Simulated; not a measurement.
**MnH4Br2O2: single point with the program**

System: MnH4Br2O2 (parent space group No. 12, strained and rattled), 9 atoms in the cell.

Input (lattice in Å, positions in fractions of it)
```yaml
crystal:
  lattice:
    - [-0.689922, 0.001584, 3.878722]
    - [4.094922, -4.487783, 0.038535]
    - [4.011781, 4.412807, 0.026887]
  atoms:
    - { symbol: Mn, position: [0.816171, 0.648266, 0.126576], spin: 5.0 }
    - { symbol: H, position: [0.668692, 0.875168, 0.738508] }
    - { symbol: H, position: [0.959735, 0.041668, 0.90958] }
    - { symbol: H, position: [0.670418, 0.259962, 0.358242] }
    - { symbol: H, position: [0.967177, 0.430111, 0.524118] }
    - { symbol: Br, position: [0.235521, 0.401811, 0.885035] }
    - { symbol: Br, position: [0.394242, 0.896138, 0.374916] }
    - { symbol: O, position: [0.809949, 0.410917, 0.380222] }
    - { symbol: O, position: [0.816823, 0.891184, 0.891728] }
kpoints:
  mp_grid: { grid: [3, 2, 2] }
hamiltonian:
  xc: pbe
  pseudopotentials: { kind: paw, source: dft }
scf:
  occupations: { method: fermi_dirac, width: 0.15 }
output:
  forces: true
  stress: true
magnetization:
  spin_polarized: true
```

Theory: PBE, plane waves, PAW datasets (earlier set, tuned by hand).

Results

| Item | Value |
| --- | --- |
| Plane-wave cutoff used | 930 eV |
| Pressure | -2.08 GPa |
| Largest force | 1.180 eV/Å on H2 |
| Smearing term TS | 0.2 meV/atom |
| Net moment | 5.00 μB |
| Valence electrons | 65 |
| Irreducible k-points | 8 |

```json
{"atom": "Mn1", "Fx (eV/Å)": "0.075", "Fy (eV/Å)": "0.199", "Fz (eV/Å)": "0.007", "moment (μB)": "4.10"}
{"atom": "H2", "Fx (eV/Å)": "0.704", "Fy (eV/Å)": "0.633", "Fz (eV/Å)": "0.705", "moment (μB)": "0.00"}
{"atom": "H3", "Fx (eV/Å)": "-0.589", "Fy (eV/Å)": "0.528", "Fz (eV/Å)": "-0.537", "moment (μB)": "0.00"}
{"atom": "H4", "Fx (eV/Å)": "0.636", "Fy (eV/Å)": "-0.305", "Fz (eV/Å)": "0.596", "moment (μB)": "0.00"}
{"atom": "H5", "Fx (eV/Å)": "-0.292", "Fy (eV/Å)": "0.073", "Fz (eV/Å)": "-0.280", "moment (μB)": "0.00"}
{"atom": "Br6", "Fx (eV/Å)": "0.323", "Fy (eV/Å)": "0.035", "Fz (eV/Å)": "0.081", "moment (μB)": "0.05"}
{"atom": "Br7", "Fx (eV/Å)": "-0.272", "Fy (eV/Å)": "0.039", "Fz (eV/Å)": "-0.042", "moment (μB)": "0.05"}
{"atom": "O8", "Fx (eV/Å)": "-0.398", "Fy (eV/Å)": "-0.168", "Fz (eV/Å)": "-0.346", "moment (μB)": "0.01"}
{"atom": "O9", "Fx (eV/Å)": "-0.187", "Fy (eV/Å)": "-1.033", "Fz (eV/Å)": "-0.184", "moment (μB)": "0.02"}
```
Site moments are counted near each atom and needn't add up to the net moment.

Stress tensor in GPa, compression positive:
```
-2.38  0.43 -1.90
 0.43 -1.96  0.29
-1.90  0.29 -1.91
```

The stress includes the program's correction for the finite plane-wave basis.

The k-mesh is modest, so these values aren't fully converged in k. One magnetic order was tried; another may lie lower.
